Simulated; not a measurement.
**Energy ranking of Nb2WS2 structures**

The calculation used an electronic-structure code, DFT PBE, scalar-relativistic, plane waves, PAW. Settings: cutoff 420 eV, Γ-centred meshes spaced at most about 0.3 Å⁻¹, and about 0.25 Å⁻¹ or finer for metals (2π included), Gaussian smearing. No spin polarisation.

The zero of energy is the elements' standard structures at the same level; no fitted shifts are applied.

These are static total energies at zero pressure. Larger cells and other orderings weren't all tried, so the list isn't exhaustive. These runs have no spin–orbit coupling, which can matter for W. The reference form of S is held partly by dispersion forces, which this level lacks.

Invented guesses were relaxed alike, and ends that match in structure were merged. ΔE counts from the first row. Coordination counts S atoms around Nb and W (those within 1.25 times the shortest such distance or 1.15 times the sum of covalent radii, 1.27 where that leaves under three; the shortest distance is added where it exceeds 1.18 times the sum of covalent radii). The ends were matched against large subsets of the Crystallography Open Database and the Materials Project, so a missing match doesn't prove that a structure is unreported.

```tsv
#	reached from	type and space group	atoms	Å³/atom	coordination	ΔE (meV/atom)	gap on mesh (eV)	in databases
1	Sc2BC2 type (I4/mmm)	I4/mmm (No. 139)	5	18.8	Nb 4, W 2	0	0.00	no match
2	a cell proposed by chemical analogy	P-3m1 (No. 164)	5	19.6	Nb 3, W 6 from 4.1 Å	154	0.00	no match
3	a cell proposed by chemical analogy	P4/mbm (No. 127)	10	15.0	Nb 6, W 4	319	0.00	no match
```

The lowest: Space group I4/mmm (No. 139), tetragonal, a = 3.329 Å, c = 17.001 Å. Nb has 4 S at 2.58 Å, 4 W at 2.82 Å, 1 Nb at 3.10 Å and 4 Nb at 3.33 Å; W has 2 S at 2.59 Å, 8 Nb at 2.82 Å and 4 W at 3.33 Å; S is surrounded by 4 Nb at 2.58 Å and 1 W at 2.59 Å. Its energy over the elements is −0.59 eV/atom. A negative formation energy is needed for stability but isn't enough: competing phases decide. An observed structure of this formula, if there is one, may be missing.

```
Nb W S
1.0
    -1.66465    1.66465    8.50061
     1.66465   -1.66465    8.50061
     1.66465    1.66465   -8.50061
Nb W S
2 1 2
Cartesian
  0.0000 0.0000 6.9529
  0.0000 0.0000 10.0483
  0.0000 0.0000 0.0000
  0.0000 0.0000 2.5924
  0.0000 0.0000 14.4089
```

The second: Space group P-3m1 (No. 164), trigonal, a = 3.220 Å, c = 10.899 Å. Around Nb lie 3 S at 2.46 Å, 3 W at 2.80 Å and 6 Nb at 3.22 Å; W has 6 Nb at 2.80 Å and 6 W at 3.22 Å; S is surrounded by 3 Nb at 2.46 Å. Counting S atoms around Nb and W, the first has Nb 4, W 2 and the second has Nb 3, W 6 from 4.1 Å. Cells relaxed within their symmetry can be saddle points.

```cif
data_structure
_symmetry_space_group_name_H-M 'P 1'
_symmetry_Int_Tables_number 1
_cell_length_a 3.2198
_cell_length_b 3.2198
_cell_length_c 10.8985
_cell_angle_alpha 90.000
_cell_angle_beta 90.000
_cell_angle_gamma 120.000
_cell_volume 97.85
loop_
_atom_site_label
_atom_site_type_symbol
_atom_site_fract_x
_atom_site_fract_y
_atom_site_fract_z
_atom_site_occupancy
Nb1 Nb 0.33333 0.66667 0.19231 1
Nb2 Nb 0.66667 0.33333 0.80769 1
W1 W 0.00000 0.00000 0.00000 1
S1 S 0.66667 0.33333 0.33953 1
S2 S 0.33333 0.66667 0.66046 1
```

Some types were kept out of the candidates beforehand, so the set may lack a known form.
